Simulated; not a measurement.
¹⁷O NMR of the central transition in Sr₄CaCdTe₂O₁₂

Cell: a structure deposited in the COD, relaxed with r2SCAN at fixed cell and then changed (atom 6 (Ca) replaced by Cd, ions relaxed).

```cif
data_Sr4CaCdTe2O12
_symmetry_space_group_name_H-M 'P-1'
_symmetry_Int_Tables_number 2
_cell_length_a 5.7992
_cell_length_b 5.8376
_cell_length_c 8.2175
_cell_angle_alpha 90.000
_cell_angle_beta 90.195
_cell_angle_gamma 90.000
loop_
_atom_site_label
_atom_site_type_symbol
_atom_site_symmetry_multiplicity
_atom_site_Wyckoff_symbol
_atom_site_fract_x
_atom_site_fract_y
_atom_site_fract_z
Sr1 Sr 2 i 0.5071 0.5373 0.2522
Sr2 Sr 2 i 0.9911 0.0357 0.2520
Ca Ca 1 c 0.0000 0.5000 0.0000
Cd Cd 1 f 0.5000 0.0000 0.5000
Te7 Te 1 d 0.5000 0.0000 0.0000
Te8 Te 1 g 0.0000 0.5000 0.5000
O9 O 2 i 0.3124 0.7334 0.9565
O10 O 2 i 0.1879 0.2323 0.5436
O13 O 2 i 0.2353 0.1925 0.9617
O14 O 2 i 0.2664 0.6926 0.5388
O17 O 2 i 0.4207 0.9768 0.2287
O18 O 2 i 0.0755 0.4787 0.2725
```

One atom of each set is listed; the run and its k-mesh use a cell of 20 atoms with edges of 5.80, 5.84, 10.04 Å.

The numbers come from a DFT calculation (r2SCAN, plane waves and PAW, scalar-relativistic, 500 eV cutoff, Γ-centred 5×4×3 k-points, Fermi–Dirac smearing 0.02 eV).

¹⁷O has I = 5/2 and Q = -25.58 mb (Pyykkö 2018); at 9.4 T its Larmor frequency is ν₀ = 54.3 MHz. Only the quadrupole interaction is simulated: positions count from each site's isotropic chemical shift, and shift anisotropy, dipolar and J coupling are left out.

Q: Give C_Q, η, the quadrupolar product P_Q = |C_Q|(1 + η²/3)^½, the second-order isotropic shift and the breadth of the pattern (static powder) for each O site.

A: 

```tsv
site	first shell	C_Q (MHz)	η	P_Q (MHz)	δ_QIS (ppm)	breadth (kHz)
O9	1 Te at 1.93 Å, 1 Ca at 2.30 Å, 1 Sr at 2.56 Å; also 2 Sr at 2.80–2.91 Å	-6.31	0.15	6.34	-81.8	26.0
O10	1 Te at 1.94 Å, 1 Cd at 2.29 Å, 1 Sr at 2.52 Å; also 2 Sr at 2.78–2.89 Å	-7.21	0.05	7.22	-106	31.3
O13	1 Te at 1.93 Å, 1 Ca at 2.28 Å; also 3 Sr at 2.56–2.93 Å	-6.25	0.15	6.27	-80.1	25.5
O14	1 Te at 1.94 Å, 1 Cd at 2.27 Å, 1 Sr at 2.54 Å; also 2 Sr at 2.78–2.89 Å	-7.25	0.05	7.25	-107	31.4
O17	1 Te at 1.94 Å, 1 Cd at 2.28 Å, 1 Sr at 2.52 Å; also 3 Sr at 2.62–3.33 Å	-7.23	0.04	7.23	-107	31.1
O18	1 Te at 1.93 Å, 1 Ca at 2.28 Å, 1 Sr at 2.53 Å; also 3 Sr at 2.64–3.32 Å	-6.39	0.07	6.40	-83.4	25.0
```

δ_QIS = −(ν_Q²/30ν₀²)[I(I+1) − 3/4](1 + η²/3) × 10⁶ ppm with ν_Q = 3|C_Q|/[2I(2I−1)]; it falls as 1/B₀² in ppm, and the breadth as 1/B₀ in kHz.

At O9, O10, O14, O17 and O18 V_zz points along its shortest bond, to Te (within 5°) in each case. At O13 V_zz points along the shorter of its two bonds, to Te (within 2°).

Without spin–orbit coupling the gradients at and beside Te can be off by some per cent, at some sites by more.

Timing: the run behind this (20 atoms in its input) took 2.1 min of wall time on 4 threads of Arm Neoverse V2. The command was `dft run input.yaml --threads 4 --pin off --max-ram 8192MiB --backend cpu --events-out ev --progress --plain --runs-dir out`. The host was shared, so the time is rough. The program was a development build.
